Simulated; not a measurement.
Is this TiAl2N3 structure a true minimum?

The structure comes from a generated guess, relaxed at this level; another structure or a mixture of phases may lie lower.

The calculation used an electronic-structure code, DFT PBE, scalar-relativistic, plane waves, PAW. Cutoff 420 eV; k points 12×12×6 on the computed 6-atom cell (Γ-centred); Gaussian smearing, width 0.10 eV; no spin polarisation.

The cell below (6 atoms, space group P3m1 (No. 156)) is relaxed within its symmetry.

```xyz
6
Lattice="3.1505 0.0000 0.0000 -1.5752 2.7284 0.0000 0.0000 0.0000 7.8271" Properties=species:S:1:pos:R:3 pbc="T T T"
Ti    1.5752    0.9095    2.5823
Al    0.0000    0.0000    7.8033
Al    0.0000    1.8189    5.2787
N     1.5752    0.9095    0.5521
N     0.0000    1.8189    3.3444
N     0.0000    0.0000    5.8774
```

For the test a repeat of it with 12 atoms (edges 3.15, 5.46, 7.83 Å) was strained at random (σ = 1.5 % a component), the atoms were moved at random (σ = 0.15 Å), and all was relaxed again on a coarse 8×4×4 mesh (in the run’s order of axes) with 0.20 eV smearing, with no symmetry imposed.

Question: Does it come back?

Answer: It returns, within 1 meV/atom of the unmoved cell on that mesh and with the same symmetry when read at 0.1 Å (Cm at 0.01 Å, so small strains and shifts remain). No instability shows in this cell; modes of other wave vectors, which need another repeat, aren't tested.

Wall time of the runs, where recorded: PBE single point (12 atoms), 36 s; PBE cell relaxation (2 runs, 6 to 12 atoms), 2.1 to 7.2 min each. They ran on one thread of Intel Xeon Platinum 8259CL (Skylake/Cascade Lake). Each time covers all that its run computed. The hosts were shared, and the program was a development build.
